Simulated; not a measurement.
Single point with PBE, collinear spin. Cutoff 420 eV, PAW datasets, 6×6×6 Γ-centred k mesh, fermi-dirac filling (width 0.1 eV).

Computed maps in the lattice plane spanned by b (left to right, 3.97 Å, 12 points from zero) and c (bottom to top, 3.97 Å, 12 points from zero), 90° apart, at height 0.000 along a. The fields are smooth PAW ones with compensation charges, not the true ones near nuclei.

Valence density. Digits on a logarithmic scale: 0 up to 0.03 e/Å³, each further digit a factor of 1.6, 9 from 1.3 e/Å³ up:
```
999689998699
996568986569
665334543356
986311111368
998410001489
999510001599
998410001489
986311111368
665334543356
996568986569
999689998699
999699999699
```

Spin density. Ten even steps from '0' (-0.09 e/Å³) to '9' (2.70 e/Å³):
```
541000000014
010000000001
000000000000
000000000000
000000000000
000000000000
000000000000
000000000000
000000000000
010000000001
541000000014
950000000005
```

Q: The cell is VF₃. Which atoms lie within 0.2 Å of this plane, and where (fractions of b and c)?

A: V at (0.00, 0.00), F at (0.50, 0.00), F at (0.00, 0.50). The whole cell:
```
V F
1.0
     3.97493    0.00000    0.00000
     0.00000    3.97493    0.00000
     0.00000    0.00000    3.97493
V F
1 3
Direct
  0.00000 0.00000 0.00000
  0.50000 0.00000 0.00000
  0.00000 0.50000 0.00000
  0.00000 0.00000 0.50000
```

Magnetic state (reached from a saved solution, and it need not be the lowest): V1 up.

Origin: a known structure type with other elements, at an estimated volume, so it need not be a known compound.

Run time: the run behind this (4 atoms in its input) took 19 s of wall time on one thread (processor not recorded). The program was a development build.
